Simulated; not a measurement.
# CoN (element-swapped structure): how the settings move a single-point run

Question: which choices in the input matter for CoN (element-swapped structure)?

Method: reference: DFT PBE, plane waves, PAW, scalar-relativistic, no spin polarisation.

1 further run of the same task is left out (set aside as unsound or not needed).

### Step 1. The system as given

Symmetry: F-43m, No. 216, cubic system. The conventional cell has a = 4.486 Å, b = 4.486 Å, c = 4.486 Å, α = 90.00°, β = 90.00°, γ = 90.00°. Around Co (site symmetry -43m) lie 4 N at 1.94 Å. N (site symmetry -43m) is surrounded by 4 Co at 1.94 Å.

As a file:

```xyz
2
Lattice="0.0000 2.2432 2.2432 2.2432 0.0000 2.2432 2.2432 2.2432 0.0000" Properties=species:S:1:pos:R:3 pbc="T T T"
Co    0.0000    0.0000    0.0000
N     1.1216    1.1216    1.1216
```

### Step 2. The reference run

input.yaml reads:

```yaml
crystal:
  lattice:
    - [0.0, 2.243183, 2.243183]
    - [2.243183, 0.0, 2.243183]
    - [2.243183, 2.243183, 0.0]
  atoms:
    - { symbol: Co, position: [0.0, 0.0, 0.0] }
    - { symbol: "N", position: [0.25, 0.25, 0.25] }
  symmetry: { tolerance: 0.0003 }
kpoints:
  mp_grid: { grid: [7, 7, 7], shift: [0, 0, 0] }
magnetization:
  spin_polarized: false
scf:
  occupations: { method: fermi_dirac }
hamiltonian:
  pseudopotentials: { kind: paw }
  xc: pbe
basis:
  ecutwfc: 420
output:
  forces: true
  stress: true
  eigenvalues: true
```

On the command line:

```console
dft run input.yaml --threads 1 --pin off --max-ram 2560MiB --backend cpu --events-out ev --progress --plain --runs-dir out
```

The program printed (excerpt; [...] marks lines left out):

```text
Warning: RAYON_NUM_THREADS=1 ignored (pool sized by the plan → 1); use --threads N
[...]
Pseudopotentials: kind: paw
Pseudopotential: Co, paw, valence charge 17, recommended cutoff 420 eV (normal), Co.paw
Pseudopotential: N, paw, valence charge 5, recommended cutoff 420 eV (normal), N.paw
Functional definition: PBE
[...]
Crystal: 2 atoms, lattice volume = 22.575 Å³
Basis set: ecut = 420 eV, 459 PW (Γ), exchange–correlation on 48×48×48 points (8 copies of the dense FFT grid, shifted against one another)
Bands: 15, of which v1, the nominal top of the filled ones, is band 11 counted from 1 (10 counted from 0)
Symmetry: 24 space group operations
Space group: F-43m (ITA 216), of the structure as read, at distance tolerance 8.5e-4 Å
k-points: 20 of 343 (time reversal used)
[...]
SCF iter   1: F=—  HF=-5509.613665 eV  |F-HF|=—  |Δ(HF+E_count)|=         —  Δρ=5.78e-3  dr2=2.56e-3  ethr=1.77e-3  ⟨swp⟩=5.1  Hψ=1366  notcnv=0
[...]
SCF iter   7: F=-5509.614188 eV  HF=-5509.614188 eV  |F-HF|=5.53e-9  |Δ(HF+E_count)|=   9.68e-9  Δρ=6.72e-6  dr2=6.48e-9  ethr=4.55e-10  ⟨swp⟩=4.0  Hψ=947  notcnv=0
[...]
SCF converged after 7 iterations
Free energy (F): -5509.614188 eV
[...]
E sigma→0 (E₀):  -5509.584543 eV
Entropy (-TS):   -0.059290 eV (-29.645 meV/atom)
Fermi energy:    11.086105 eV
[...]
--- Forces (eV/Å), atoms counted from 1 ---
  atom   1  Co    -0.00000000     0.00000000    -0.00000000
  atom   2  N      0.00000000     0.00000000     0.00000000
[...]
--- Stress (GPa, compression-positive) ---
      -28.043829       0.000000       0.000000
        0.000000     -28.043829      -0.000000
        0.000000      -0.000000     -28.043829
  P = ⅓ Tr σ = -28.0438 GPa (-280.438 kbar)
--- Band table (eV; the first three rows and the last of 20) ---
  k-point 0: bands = ["-84.2945", "-47.5637", "-47.5637", "-47.5637", "-4.7999", "6.3158", "6.3158", "6.3158", "9.5965", "9.5965", "13.6995", "13.6995", "13.6995", "14.1515", "25.3581"]
[...]
```

Wall time 1.2 s (1 thread of an x86-64 CPU, shared host); peak memory 0.34 GiB.

### Step 3. Changing settings: occupations.width 0.005, dispersion d3bj, ecutwfc 33.1 Ry

Changes to input.yaml since step 2:

```diff
@@ -14,3 +14,3 @@
 scf:
-  occupations: { method: fermi_dirac }
+  occupations: { method: fermi_dirac, width: 0.005 }
 hamiltonian:
@@ -18,4 +18,5 @@
   xc: pbe
+  dispersion: d3bj
 basis:
-  ecutwfc: 420
+  ecutwfc: "33.1 Ry"
 output:
```

On the command line:

```console
dft run input.yaml --threads 1 --pin off --max-ram 2560MiB --backend cpu --events-out ev --progress --plain --runs-dir out
```

The program printed (excerpt; [...] marks lines left out):

```text
Warning: RAYON_NUM_THREADS=1 ignored (pool sized by the plan → 1); use --threads N
[...]
[... 4 set-up lines as earlier in the session ...]
[...]
Crystal: 2 atoms, lattice volume = 22.575 Å³
Basis set: ecut = 450.3484423711014 eV, 531 PW (Γ), exchange–correlation on 48×48×48 points (8 copies of the dense FFT grid, shifted against one another)
Bands: 15, of which v1, the nominal top of the filled ones, is band 11 counted from 1 (10 counted from 0)
[... 2 set-up lines as earlier in the session ...]
k-points: 20 of 343 (time reversal used)
[...]
SCF iter   1: F=—  HF=-5510.092510 eV  |F-HF|=—  |Δ(HF+E_count)|=         —  Δρ=5.67e-3  dr2=1.80e-3  ethr=1.77e-3  ⟨swp⟩=4.7  Hψ=1447  notcnv=0
[...]
SCF iter   7: F=-5510.093083 eV  HF=-5510.093084 eV  |F-HF|=7.27e-8  |Δ(HF+E_count)|=   2.68e-7  Δρ=2.09e-5  dr2=7.81e-8  ethr=4.55e-10  ⟨swp⟩=5.0  Hψ=1263  notcnv=0
[...]
SCF converged after 7 iterations
Free energy (F): -5510.093083 eV
[...]
E sigma→0 (E₀):  -5510.092892 eV
Entropy (-TS):   -0.000383 eV (-0.192 meV/atom)
Fermi energy:    11.084195 eV
[...]
--- Forces (eV/Å), atoms counted from 1 ---
  atom   1  Co    -0.00000000     0.00000000    -0.00000000
  atom   2  N      0.00000000     0.00000000    -0.00000000
[...]
--- Stress (GPa, compression-positive) ---
      -32.003018      -0.000000       0.000000
        0.000000     -32.003018      -0.000000
        0.000000      -0.000000     -32.003018
  P = ⅓ Tr σ = -32.0030 GPa (-320.030 kbar)
--- Band table (eV; the first three rows and the last of 20) ---
  k-point 0: bands = ["-84.2862", "-47.5554", "-47.5554", "-47.5554", "-4.8038", "6.3163", "6.3163", "6.3163", "9.6037", "9.6037", "13.7002", "13.7002", "13.7002", "14.1507", "25.3578"]
[...]
```

It took 1.2 s on 1 thread of an x86-64 CPU, shared host; peak memory 0.34 GiB.

The energy moves by -254.2 meV/atom, nearly all of it the dispersion term itself (-251.0 meV/atom); that offset belongs to the model and is no gain or loss of stability; the pressure goes from -28.0 to -32.0 GPa.

### Step 4. Changed: occupations.method cold, occupations.width 0.005, chi_scale 0.0, xc revpbe

Changes to input.yaml since step 2:

```diff
@@ -14,6 +14,7 @@
 scf:
-  occupations: { method: fermi_dirac }
+  occupations: { method: cold, width: 0.005 }
+  initial_density: { chi_scale: 0.0 }
 hamiltonian:
   pseudopotentials: { kind: paw }
-  xc: pbe
+  xc: revpbe
 basis:
@@ -24 +25,5 @@
   eigenvalues: true
+  write_density: true
+  write_potential: true
+  elf: true
+  volumetric_format: npy
```

On the command line:

```console
dft run input.yaml --threads 1 --pin off --max-ram 2560MiB --backend cpu --events-out ev --progress --plain --runs-dir out
```

The program printed (excerpt; [...] marks lines left out):

```text
Warning: RAYON_NUM_THREADS=1 ignored (pool sized by the plan → 1); use --threads N
[...]
[... 3 set-up lines as earlier in the session ...]
Functional definition: revPBE
[...]
Crystal: 2 atoms, lattice volume = 22.575 Å³
Basis set: ecut = 420 eV, 459 PW (Γ), exchange–correlation on 48×48×48 points (8 copies of the dense FFT grid, shifted against one another)
Bands: 15, of which v1, the nominal top of the filled ones, is band 11 counted from 1 (10 counted from 0)
[... 2 set-up lines as earlier in the session ...]
k-points: 20 of 343 (time reversal used)
[...]
SCF converged after 8 iterations
Stability not checked: this state was not tested for a lower state beside it, because cold or Methfessel-Paxton smearing, or corrected tetrahedra, fill the levels in a way that the test cannot read (fill_not_monotonic; see scf.lower_state_search)
Free energy (F): -5514.180510 eV
[...]
E sigma→0 (E₀):  -5514.180494 eV
Entropy (-TS):   -0.000049 eV (-0.025 meV/atom)
Fermi energy:    11.198692 eV
[...]
--- Forces (eV/Å), atoms counted from 1 ---
  atom   1  Co    -0.00000000     0.00000000    -0.00000000
  atom   2  N      0.00000000     0.00000000    -0.00000000
[...]
--- Stress (GPa, compression-positive) ---
      -25.088367       0.000000       0.000000
       -0.000000     -25.088367      -0.000000
        0.000000      -0.000000     -25.088367
  P = ⅓ Tr σ = -25.0884 GPa (-250.884 kbar)
--- Band table (eV; the first three rows and the last of 20) ---
  k-point 0: bands = ["-84.2793", "-47.4954", "-47.4954", "-47.4954", "-4.7527", "6.4241", "6.4241", "6.4241", "9.7087", "9.7087", "13.8138", "13.8138", "13.8138", "14.2775", "25.5131"]
[...]
```

Wall time 1.8 s (1 thread of an x86-64 CPU, shared host); peak memory 0.32 GiB.

Total energies don't compare across a change of functional; the pressure goes from -28.0 to -25.1 GPa. The smearing changed too.

### Step 5. Changing settings: pseudopotentials.source jth, xc revpbe

Changes to input.yaml since step 2:

```diff
@@ -16,4 +16,4 @@
 hamiltonian:
-  pseudopotentials: { kind: paw }
-  xc: pbe
+  pseudopotentials: { kind: paw, source: jth }
+  xc: revpbe
 basis:
```

On the command line:

```console
dft run input.yaml --threads 1 --pin off --max-ram 2560MiB --backend cpu --events-out ev --progress --plain --runs-dir out
```

The program printed (excerpt; [...] marks lines left out):

```text
Warning: basis.ecutwfc = 420 eV is below the records' recommended 1320 eV, and the density's cutoff is lower with it unless basis.ecutrho_ratio is high enough to keep the records' density cutoff: compare with a run at a higher cutoff
Warning: <dir> the checks of this Co dataset prove no rule for summing its radial tables, as where they were carried onto another mesh than they were made on, and Gregory's rule is taken, under which a leading mesh point left out moves its sums only by what lay on the interval it spanned. [...]
Warning: <dir> the checks of this N dataset prove no rule for summing its radial tables, as where they were carried onto another mesh than they were made on, and Gregory's rule is taken, under which a leading mesh point left out moves its sums only by what lay on the interval it spanned. [...]
Warning: RAYON_NUM_THREADS=1 ignored (pool sized by the plan → 1); use --threads N
[...]
[... 1 set-up line as earlier in the session ...]
Pseudopotential: Co, paw, valence charge 17, recommended cutoff 1320 eV (normal), Co.paw
Pseudopotential: N, paw, valence charge 5, recommended cutoff 1320 eV (normal), N.paw
[... 1 set-up line as earlier in the session ...]
[...]
Crystal: 2 atoms, lattice volume = 22.575 Å³
Basis set: ecut = 420 eV, 459 PW (Γ), exchange–correlation on 48×48×48 points (8 copies of the dense FFT grid, shifted against one another)
Bands: 15, of which v1, the nominal top of the filled ones, is band 11 counted from 1 (10 counted from 0)
[... 2 set-up lines as earlier in the session ...]
k-points: 20 of 343 (time reversal used)
[...]
SCF iter   1: F=—  HF=-5513.394773 eV  |F-HF|=—  |Δ(HF+E_count)|=         —  Δρ=1.50e-1  dr2=4.74e0  ethr=3.10e-3  ⟨swp⟩=6.2  Hψ=1754  notcnv=0
[...]
SCF iter   8: F=-5512.830013 eV  HF=-5512.830013 eV  |F-HF|=5.33e-10  |Δ(HF+E_count)|=   4.70e-9  Δρ=1.96e-6  dr2=5.08e-10  ethr=2.59e-10  ⟨swp⟩=2.4  Hψ=1012  notcnv=0
[...]
SCF converged after 8 iterations
Free energy (F): -5512.830013 eV
[...]
E sigma→0 (E₀):  -5512.800563 eV
Entropy (-TS):   -0.058900 eV (-29.450 meV/atom)
Fermi energy:    11.758777 eV
[...]
--- Forces (eV/Å), atoms counted from 1 ---
  atom   1  Co    -0.00000000     0.00000000     0.00000000
  atom   2  N      0.00000000     0.00000000    -0.00000000
[...]
--- Stress (GPa, compression-positive) ---
      -24.821152       0.000000       0.000000
        0.000000     -24.821152      -0.000000
        0.000000      -0.000000     -24.821152
  P = ⅓ Tr σ = -24.8212 GPa (-248.212 kbar)
--- Band table (eV; the first three rows and the last of 20) ---
  k-point 0: bands = ["-83.7487", "-46.9474", "-46.9474", "-46.9474", "-4.2943", "6.9616", "6.9616", "6.9616", "10.2524", "10.2524", "14.3825", "14.3825", "14.3825", "14.7739", "26.0913"]
[...]
```

Wall time 1.1 s (1 thread of an x86-64 CPU, shared host); peak memory 0.31 GiB.

A change of potentials and functional puts the total energy on another scale; the pressure goes from -28.0 to -24.8 GPa. The cutoff is far under what these potentials recommend, so these values carry a basis error that can be large.

### Step 6. All runs together

| run | ending | energy change | pressure (GPa) | gap (eV) | force (eV/Å) | cycles | time |
| --- | --- | --- | --- | --- | --- | --- | --- |
| reference | converged | 0 | -28.0 | 0.00 | 0.00 | 7 | 1.2 s |
| 1: occupations.width 0.005, dispersion d3bj, ecutwfc 33.1 Ry | converged | -254.2 meV/atom (σ→0) (offset of the dispersion model) | -32.0 | 0.00 | 0.00 | 7 | 1.2 s |
| 2: occupations.method cold, occupations.width 0.005, chi_scale 0.0, xc revpbe | converged | not comparable | -25.1 | 0.00 | 0.00 | 8 | 1.8 s |
| 3: pseudopotentials.source jth, xc revpbe | converged | not comparable | -24.8 | 0.00 | 0.00 | 8 | 1.1 s |

Times don't compare one to one where runs were asked for different outputs or read a saved state (see the inputs); cycles may leave out searches for a lower state.

Residual by cycle in the longest SCF loop of each run; runs are numbered as in the table. The quantity is the density residual dr2, in eV.

| cycle | reference | run 1 | run 2 | run 3 |
| --- | --- | --- | --- | --- |
| 1 | 0.00256 | 0.0018 | 3.01 | 4.74 |
| 2 | 0.00133 | 1.9e-4 | 1.78 | 1.94 |
| 3 | 3.8e-4 | 6.5e-5 | 0.035 | 0.0265 |
| 4 | 1.2e-5 | 1.6e-5 | 0.00505 | 6.4e-4 |
| 5 | 5.9e-7 | 1.7e-5 | 6.7e-4 | 2.0e-4 |
| 6 | 1.5e-7 | 2.4e-6 | 1.7e-5 | 6.9e-7 |
| 7 | 6.5e-9 | 7.8e-8 | 7.8e-8 | 5.7e-8 |
| 8 | - | - | 1.7e-9 | 5.1e-10 |

What this shows: Run 3 ran under the cutoff that the potentials recommend, as the log warns, so basis error is mixed into its values, and swamps them where the cutoff is far short. The structure is not at rest: the sound run finds -28 GPa, so these are no properties of the relaxed crystal. The reference leaves spin out although Co can carry a moment, so its state need not be the lowest.

The reference is no final answer either: its mesh is coarse for a cell with so small a gap or none; the structure is made up and not relaxed.
